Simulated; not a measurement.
Method: DFT PBE, scalar-relativistic, plane waves, PAW. Cutoff 420 eV, Γ-centred meshes of about 0.25 Å⁻¹ or finer for metals and 0.3 Å⁻¹ for insulators (2π included), Gaussian smearing. No spin polarisation.

Structures of Cd4TeO3, relaxed with PBE:

A.

Space group I-42m (No. 121). a = 5.642 Å, b = 5.642 Å, c = 10.170 Å, α = 90.00°, β = 90.00°, γ = 90.00°
```tsv
atom	site	symmetry	x	y	z
Cd	8i	..m	0.7931	0.2069	0.3525
Te	2a	-42m	0.0000	0.0000	0.0000
O	2b	-42m	0.5000	0.5000	0.0000
O	4d	-4..	0.0000	0.5000	0.2500
```

B.

Space group P3m1 (No. 156). a = 3.828 Å, b = 3.828 Å, c = 12.933 Å, α = 90.00°, β = 90.00°, γ = 120.00°
```csv
atom,site,symmetry,x,y,z
Cd,1b,3m.,0.3333,0.6667,0.4602
Cd,1b,3m.,0.3333,0.6667,0.8832
Cd,1a,3m.,0.0000,0.0000,0.6692
Cd,1a,3m.,0.0000,0.0000,0.2516
Te,1a,3m.,0.0000,0.0000,0.0178
O,1b,3m.,0.3333,0.6667,0.2852
O,1b,3m.,0.3333,0.6667,0.7160
O,1a,3m.,0.0000,0.0000,0.4967
```

C.

Space group P-43m (No. 215). a = 5.483 Å, b = 5.483 Å, c = 5.483 Å, α = 90.00°, β = 90.00°, γ = 90.00°
```tsv
atom	site	symmetry	x	y	z
Cd	4e	.3m	0.7146	0.7146	0.2854
Te	1a	-43m	0.0000	0.0000	0.0000
O	3c	-42.m	0.5000	0.0000	0.5000
```

With PBE the energies per atom relative to A are: B +25 meV, C +52 meV.

**Question.** What do the differences become with r2SCAN (500 eV) at these PBE geometries?

**Answer.** The order stays A < B < C.

| cell | group | coarse PBE screen (meV/atom, to 10) | PBE, fine mesh (meV/atom) | r2SCAN at the PBE cell (meV/atom) | r2SCAN pressure (GPa) | gap PBE (eV) | gap r2SCAN (eV) |
| --- | --- | --- | --- | --- | --- | --- | --- |
| A | I-42m | 0 | 0 | 0 | -2.8 | 0.00 | 0.00 |
| B | P3m1 | 30 | 25 | 43 | -2.6 | 0.00 | 0.00 |
| C | P-43m | 60 | 52 | 62 | -2.8 | 0.00 | 0.00 |

Energies count from A, gaps are read on the mesh, and pressure is positive in compression.

The k mesh leaves some 4 meV/atom of noise in the energy of each metallic cell. Spin–orbit coupling, which can matter for Te, is left out. The zero gap of P3m1, P-43m may come from the functional, which often closes small gaps. With atoms moved at random, A, B and C came back.

Wall-clock times with 8 atoms in the input, where recorded: r2SCAN single point (3 runs), 18 to 54 s each; PBE cell relaxation (3 runs), 43 s to 6.1 min each. They ran on one thread of Intel Xeon 6975P-C (Granite Rapids). Launch command: `dft run input.yaml --threads 1 --pin off --max-ram 2560MiB --backend cpu --events-out ev --progress --plain --runs-dir out`. The times give a sense of scale, and aren't a controlled comparison. The hosts were shared with other jobs. The program was a development build.
